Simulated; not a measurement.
Method: DFT PBE, scalar-relativistic, plane waves, PAW. Each cell gets a short relaxation within its symmetry: 420 eV, a coarse mesh through Γ, smearing of 0.15 eV, at most 16 steps to 0.08 eV/Å and 0.8 GPa. No spin polarisation. Energies are free energies per atom, good to some tens of meV/atom, end volumes are rough, and groups of ends are read at 0.1 Å.

Two unrelaxed guesses for WBr6:

A.

Space group R-3m:H (No. 166). a = 6.774 Å, b = 6.774 Å, c = 17.243 Å, α = 90.00°, β = 90.00°, γ = 120.00°
```json
{"atom": "W", "site": "3b", "symmetry": "-3m", "x": "0.6667", "y": "0.3333", "z": "0.8333"}
{"atom": "Br", "site": "18h", "symmetry": ".m", "x": "0.8874", "y": "0.1126", "z": "0.8439"}
```

B.

Space group R-3m:H (No. 166). a = 7.484 Å, b = 7.484 Å, c = 16.971 Å, α = 90.00°, β = 90.00°, γ = 120.00°
```csv
atom,site,symmetry,x,y,z
W,3a,-3m,0.0000,0.0000,0.0000
Br,18f,.2,0.9943,0.3333,0.3333
```

Question: Does the order of the two change on relaxation?

Answer: As given, B is lower by 1.02 eV/atom. Relaxed, A is lower by 1.00 eV/atom, so the order turns round. A goes from R-3m at 32.6 Å³/atom to R-3m at 45.5 Å³/atom and gains 2.83 eV/atom. B goes from R-3m at 39.2 Å³/atom to R-3m at 51.3 Å³/atom and gains 0.80 eV/atom. The closest pair in A goes from Br–Br at 2.29 Å to W–Br at 2.47 Å. The closest pair in B goes from W–Br and Br–Br at 2.45 Å to W–Br and Br–Br at 2.72 Å. At the end: counting Br atoms around W (those within 1.25 times the shortest such distance or 1.15 times the sum of covalent radii), A and B both have W 6.

No dispersion correction is applied, so the spacing and binding between layers, chains or molecules are poorly described (R-3m at 45.5 Å³/atom, R-3m at 51.3 Å³/atom), and this can change margins and order among such cells. These runs have no spin–orbit coupling, which can matter for W.

Timing: of two of the runs behind this (PBE cell relaxation; inputs of 7 atoms), the shorter needed 26 s of wall time and the longer 33 s, on one thread of Intel Xeon at 2.7 GHz. Launch command: `dft run input.yaml --threads 1 --pin off --max-ram 2560MiB --backend cpu --events-out ev --progress --plain --runs-dir out`. The hosts were shared with other jobs. The program was a development build.
